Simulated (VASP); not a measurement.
Runs of VASP 6.6.1 on TiAs. It takes space group F-43m (No. 216, cubic). Conventional cell: a = 5.763 Å, b = 5.763 Å, c = 5.763 Å, α = 90.00°, β = 90.00°, γ = 90.00°. Ti (site symmetry -43m) has 4 As at 2.50 Å as nearest neighbours. Around As (site symmetry -43m) lie 4 Ti at 2.50 Å. The cell was built by a generator and needn't be a form met in nature.

```csv
task,level,cell,k mesh,cutoff (eV),ions in elastic constants,optimiser,grid for exact exchange (PRECFOCK),exchange at q = 0,mesh quality,gap on the mesh (eV),pressure (GPa),relaxed volume (Å³/atom)
relaxation of cell and atoms,r2SCAN+D3(BJ),relaxed,8 × 8 × 8,600,-,-,-,-,not flagged,none,0.0,23.29
relaxation of cell and atoms,r2SCAN,relaxed,8 × 8 × 8,600,-,-,-,-,not flagged,none,0.0,(a)
relaxation of the atoms,r2SCAN,"atoms relaxed from: atoms moved at random, drawn with an rms of 0.02 Å",6 × 6 × 6,520,-,LBFGS,-,-,not flagged,none,-1.0,-
relaxation of cell and atoms,TPSSh,relaxed,4 × 4 × 4,600,-,-,Fast,truncated,coarse,none,0.0,23.53
```

Alike in all rows: potentials or basis VASP PAW PBE potentials, release 64 (Ti_sv, As); no spin polarisation; smearing gaussian 0.05 eV.

Q: Fill in the values left out.

A: (a) 23.67.

Caveats: some runs use coarse meshes; the PAW data sets were made with another functional, which shifts forces and pressure a little; pairwise dispersion overbinds metals, which lowers pressure and volume (some runs).

A k mesh can miss the band edges, and the runs leave out spin-orbit coupling on As.

A gap of «none» marks a metal or a gap under the smearing width.

Wall times with 2 atoms in the input: r2SCAN cell relaxation, 3.1 min; r2SCAN+D3(BJ) cell relaxation, 3.2 min; r2SCAN relaxation, 6.9 min; TPSSh cell relaxation, 8.5 min. They ran on one MPI rank of Intel Xeon 6975P-C (Granite Rapids). Launch command of the longest: `mpirun -np 1 vasp_std > vasp.out`. The times give a sense of scale, and aren't a controlled comparison. The hosts were shared, so the times are rough.
